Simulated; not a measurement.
Structure: MoTe2 as a 2H monolayer, at its r2SCAN minimum. The sheet's in-plane cell has a = 3.561 Å, b = 3.561 Å (γ = 120.0°), and its outermost atoms lie 3.58 Å apart along the normal. Mo is surrounded by 6 Te at 2.73 Å; Te is surrounded by 3 Mo at 2.73 Å.

```yaml
crystal:
  lattice:
    - [3.56136, 0.00000, 0.00000]
    - [-1.78068, 3.08423, 0.00000]
    - [0.00000, 0.00000, 31.53418]
  atoms:
    - { symbol: Mo, position: [0.33333, 0.66667, 0.28540] }
    - { symbol: Te, position: [0.66667, 0.33333, 0.34214] }
    - { symbol: Te, position: [0.66667, 0.33333, 0.22867] }
```
The sheet repeats along a and b alone.

4 runs of the program on this cell differ in the functional (and in the settings that go with it). Levels are in eV from each run's valence top; v1 is the last filled band, c1 the first empty one.

Run A, mean stress -2.1 N/m (compression positive):

| point | v5 | v3 | v1 | c1 | c2 | c3 |
| --- | --- | --- | --- | --- | --- | --- |
| Γ | -2.09 | -1.08 | -0.50 | 4.32 | 4.32 | 4.68 |
| M | -3.87 | -1.89 | -0.49 | 2.51 | 2.98 | 4.68 |
| K | -4.27 | -3.32 | 0.00 | 2.10 | 3.15 | 3.84 |

Run B, mean stress -0.9 N/m (compression positive):

| point | v5 | v3 | v1 | c1 | c2 | c3 |
| --- | --- | --- | --- | --- | --- | --- |
| Γ | -1.97 | -1.07 | -0.46 | 3.65 | 3.65 | 3.99 |
| M | -3.72 | -1.83 | -0.51 | 1.90 | 2.32 | 4.06 |
| K | -4.12 | -3.22 | 0.00 | 1.53 | 2.54 | 3.16 |

Run C, mean stress 0.0 N/m (compression positive):

| point | v5 | v3 | v1 | c1 | c2 | c3 |
| --- | --- | --- | --- | --- | --- | --- |
| Γ | -1.83 | -1.01 | -0.41 | 3.16 | 3.16 | 3.47 |
| M | -3.51 | -1.71 | -0.47 | 1.46 | 1.84 | 3.55 |
| K | -3.93 | -3.06 | 0.00 | 1.12 | 2.08 | 2.65 |

Run D, mean stress +1.0 N/m (compression positive):

| point | v5 | v3 | v1 | c1 | c2 | c3 |
| --- | --- | --- | --- | --- | --- | --- |
| Γ | -3.36 | -1.77 | -1.21 | 6.76 | 6.77 | 7.73 |
| M | -5.69 | -3.13 | -1.23 | 6.11 | 6.59 | 8.70 |
| K | -5.88 | -4.80 | 0.00 | 5.04 | 6.85 | 7.87 |

Problem. Match the runs to r2SCAN, r2SCANh, PBE0, Hartree-Fock.

Solution. A is PBE0, B is r2SCANh, C is r2SCAN, D is Hartree-Fock. In order of the gap: r2SCAN 1.12, r2SCANh 1.53, PBE0 2.10, Hartree-Fock 5.04 eV. The stress vanishes for r2SCAN, which relaxed the cell.

Spin-unpolarised throughout; all numbers are computed.

No spin-orbit coupling is included; it can move band edges with weight on the heavy atoms by tenths of an eV.

The stress of a hybrid is loosely converged in these runs.

The meshes of the hybrids are coarse, so their gaps aren't converged to the digits shown.

Run times: 7 timed runs behind this (inputs of 3 atoms) took 8.6 s to 2.6 min of wall time each (median 57 s), on 4 threads of Arm Neoverse V1. Of these: PBE band structure, 8.6 s; PBE relaxation, 14 s; r2SCAN single point, 15 s; r2SCAN relaxation, 57 s; PBE0 single point, 1.7 min; r2SCANh single point, 2.5 min. Launch command: `dft run input.yaml --threads 4 --pin off --max-ram 7372MiB --backend cpu --events-out ev --progress --plain --runs-dir out`. The times give a sense of scale, and aren't a controlled comparison. The hosts were shared with other jobs. The program was a development build.
